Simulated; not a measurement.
Computed with DFT PBE, scalar-relativistic, plane waves, PAW. Settings: cutoff 420 eV, Γ-centred meshes spaced at most about 0.3 Å⁻¹, and about 0.25 Å⁻¹ or finer for metals (2π included), Gaussian smearing. No spin polarisation.

Temperature and zero-point effects are left out.

Question: Which of these relaxed structures of In₃BiN₂ is the lowest in energy?
A.

Space group Cmmm (No. 65). a = 6.230 Å, b = 11.130 Å, c = 6.359 Å, α = 90.00°, β = 90.00°, γ = 90.00°
```json
{"atom": "In", "site": "4e", "symmetry": "..2/m", "x": "0.7500", "y": "0.7500", "z": "0.0000"}
{"atom": "In", "site": "2d", "symmetry": "mmm", "x": "0.0000", "y": "0.0000", "z": "0.5000"}
{"atom": "Bi", "site": "2a", "symmetry": "mmm", "x": "0.0000", "y": "0.0000", "z": "0.0000"}
{"atom": "N", "site": "4j", "symmetry": "m2m", "x": "0.5000", "y": "0.9500", "z": "0.5000"}
```

B.

Space group P-3m1 (No. 164). a = 3.397 Å, b = 3.397 Å, c = 11.290 Å, α = 90.00°, β = 90.00°, γ = 120.00°
| atom | site | symmetry | x | y | z |
| --- | --- | --- | --- | --- | --- |
| In | 2d | 3m. | 0.3333 | 0.6667 | 0.2591 |
| In | 1b | -3m. | 0.0000 | 0.0000 | 0.5000 |
| Bi | 1a | -3m. | 0.0000 | 0.0000 | 0.0000 |
| N | 2d | 3m. | 0.3333 | 0.6667 | 0.6182 |

Answer: B. The other, A, lies 53 meV/atom higher. Counting N atoms around Bi and In (those within 1.25 times the shortest such distance or 1.15 times the sum of covalent radii; a plus sign parts nearer from farther groups; the shortest distance is added where it is long for a bond; a slash parts the counts of unlike sites): B has In 3/6, Bi 6+6 from 4.7 Å; A has In 4 from 3.2 Å/4+4 from 4.2 Å, Bi 8 from 4.5 Å. A holds N–N pairs as short as in free N₂ molecules (shortest 1.11 Å); in B the shortest N–N distance is 3.31 Å. Both come from invented guesses. The lowest form computed isn't among them: it has space group P1 (No. 1), 54.0 Å³/atom and lies 90 meV/atom below the best shown. Even the lowest of the cells shown lies +0.33 eV/atom against the elements.

These runs have no spin–orbit coupling, which can matter for Bi. Cells relaxed within their symmetry can be saddle points. Some structure types and database cells were kept out of the candidates from the start, so a known form may be missing.
